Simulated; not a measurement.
Method: DFT PBE, scalar-relativistic, plane waves, PAW. Settings: cutoff 420 eV, Γ-centred meshes spaced at most about 0.3 Å⁻¹, and about 0.25 Å⁻¹ or finer for metals (2π included), Gaussian smearing. No spin polarisation.

All energies are static (0 K, no zero-point motion).

Question: Order these relaxed structures of GeCl3 by energy, lowest first, with the energy over the lowest of them.
A.

```
Ge Cl
1.0
     2.82067    0.00000    0.00000
     0.00000    2.82067    0.00000
     0.00000    0.00000   13.35429
Ge Cl
1 3
Cartesian
  0.0000 0.0000 0.0000
  0.0000 0.0000 2.5116
  0.0000 0.0000 6.6771
  0.0000 0.0000 10.8427
```

B.

```
Ge Cl
1.0
     4.91223    0.00000    0.00000
     0.00000    4.91223    0.00000
     0.00000    0.00000    4.91223
Ge Cl
1 3
Direct
  0.50000 0.50000 0.50000
  0.00000 0.50000 0.50000
  0.50000 0.00000 0.50000
  0.50000 0.50000 0.00000
```

C.

```
Ge Cl
1.0
     5.40422    0.00000    0.00000
     0.00000    5.40422    0.00000
     0.00000    0.00000    3.53115
Ge Cl
1 3
Direct
  0.50000 0.50000 0.00000
  0.00000 0.50000 0.00000
  0.50000 0.00000 0.00000
  0.00000 0.00000 0.00000
```

D.

```
Ge Cl
1.0
    -3.10964    3.10964    2.56267
     3.10964   -3.10964    2.56267
     3.10964    3.10964   -2.56267
Ge Cl
1 3
Direct
  0.50000 0.50000 0.00000
  0.75000 0.25000 0.50000
  0.25000 0.75000 0.50000
  0.00000 0.00000 0.00000
```

Answer: B (0 meV/atom), D (465 meV/atom), C (604 meV/atom), A (755 meV/atom). Forms: B ReO3 type, Pm-3m; D I4/mmm; C P4/mmm; A P4/mmm. Counting Cl atoms around Ge (those within 1.25 times the shortest such distance or 1.15 times the sum of covalent radii; the shortest distance is added where it is long for a bond): B has Ge 6; D has Ge 2; C has Ge 4 from 2.7 Å; A has Ge 2. All come from invented guesses. The lowest form computed isn't among them: it has space group P6_3/mcm (No. 193), 32.2 Å³/atom and lies 69 meV/atom below the best shown.

Weakly bound directions are ill-defined at this level, which has no dispersion term (I4/mmm, P4/mmm at 25.8 Å³/atom, P4/mmm at 26.6 Å³/atom), and this can change margins and order among such cells. In Pm-3m, I4/mmm, P4/mmm at 25.8 Å³/atom, P4/mmm at 26.6 Å³/atom an odd number of electrons in the primitive cell allows no gap without spin; a larger cell or a magnetic state could open one. A magnetic state wasn't ruled out in cells without spin, among them Pm-3m, I4/mmm, P4/mmm at 25.8 Å³/atom, P4/mmm at 26.6 Å³/atom. Cells relaxed within their symmetry can be saddle points. Some structure types and database cells were kept out of the candidates from the start, so a known form may be missing.
